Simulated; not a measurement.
Molecular dynamics on a 1×1×1 supercell (4 atoms) of ZnCSb2 (ordering on zincblende), relaxed with r2SCAN. Forces come from PBE: Langevin thermostat and barostat (NPT), 450 K, steps of 3 fs. Computed, non-magnetic; the trajectory is short and the cell small, so nothing here is a converged average. The structure comes from a prototype and may be hypothetical.

```yaml
crystal:
  lattice:
    - [1.9621308829, 1.1328367934, 6.6414185474]
    - [-1.9621308829, 1.1328367934, 6.6414185474]
    - [0.0, -2.2656735869, 6.6414185474]
  atoms:
    - { symbol: Zn, position: [0.9977129339, -0.0022870661, -0.0022870661] }
    - { symbol: C, position: [0.4971966261, 0.4971966261, 0.4971966261] }
    - { symbol: Sb, position: [0.3876961051, 0.3876961051, 0.3876961051] }
    - { symbol: Sb, position: [0.8673943349, 0.8673943349, 0.8673943349] }
kpoints:
  mp_grid: { grid: [4, 4, 4] }
hamiltonian:
  xc: pbe
scf:
  occupations: { method: fermi_dirac, width: 0.039 }
md:
  ensemble: npt_langevin
  temperature: 450
  timestep: 3.0
  n_steps: 20
  initial_velocities: maxwell_boltzmann
  seed: 6569
```

Command: `dft run input.yaml --threads 4 --pin off --max-ram 3686MiB --backend cpu --events-out ev --progress --plain --runs-dir out`.

Question: What wall time did it need on 4 threads of Arm Neoverse V1, on a shared host, load about 1.0 per core, and how much host memory at the peak?

Answer: About 53 s, with a peak of 0.46 GiB.

```tsv
step	t (fs)	T (K)	free energy F from step 0 (meV/atom)	kinetic energy (meV/atom)	pressure (GPa)	volume (Å³/atom)	largest force (eV/Å)
0	0	338	0.0	43.6	1.90	22.14	0.32
1	3	338	0.4	43.7	1.78	22.15	0.56
2	6	245	3.1	31.7	1.60	22.17	0.79
3	9	259	7.6	33.4	1.50	22.21	0.98
4	12	214	13.0	27.6	1.43	22.24	1.12
5	15	198	18.3	25.6	1.35	22.27	1.23
6	18	261	23.5	33.8	1.28	22.32	1.31
7	21	269	26.8	34.8	1.16	22.37	1.35
8	24	328	26.6	42.4	1.08	22.42	1.34
9	27	458	23.8	59.2	1.07	22.46	1.30
10	30	594	19.9	76.7	1.08	22.51	1.22
11	33	643	16.8	83.1	1.09	22.56	1.15
12	36	539	15.6	69.7	1.07	22.61	1.13
13	39	577	16.3	74.6	1.15	22.67	1.13
14	42	432	18.1	55.9	1.07	22.75	1.14
15	45	349	19.4	45.2	1.01	22.82	1.08
16	48	331	20.5	42.8	0.95	22.90	1.00
17	51	427	22.6	55.2	0.94	23.00	1.04
18	54	363	26.8	46.9	0.80	23.11	1.28
19	57	189	30.4	24.5	0.49	23.24	1.47
20	60	265	28.9	34.3	0.16	23.36	1.39
```

The temperature starts at 338 K, is lowest at step 19 (189 K, 57 fs) and ends at 265 K. The thermostat hasn't had time to restore it. The atoms start on their lattice sites with kinetic energy alone, so much of it first passes into potential energy. The first value is 3/4 of the setting, since velocities are drawn without the motion of the centre of mass and T is counted over all atoms.

Positions (Å) and forces (eV/Å) at step 20:
```
cell (Å): 1.998 1.153 6.761; -1.998 1.153 6.761; 0.000 -2.307 6.761
Zn   2.130   1.063   6.590    -0.209   0.172   0.372
C    0.232  -0.083   9.993    -0.374   0.266   1.317
Sb   0.084  -0.047   7.924     0.224  -0.164  -1.341
Sb   0.017   0.070  17.512     0.359  -0.274  -0.349
```
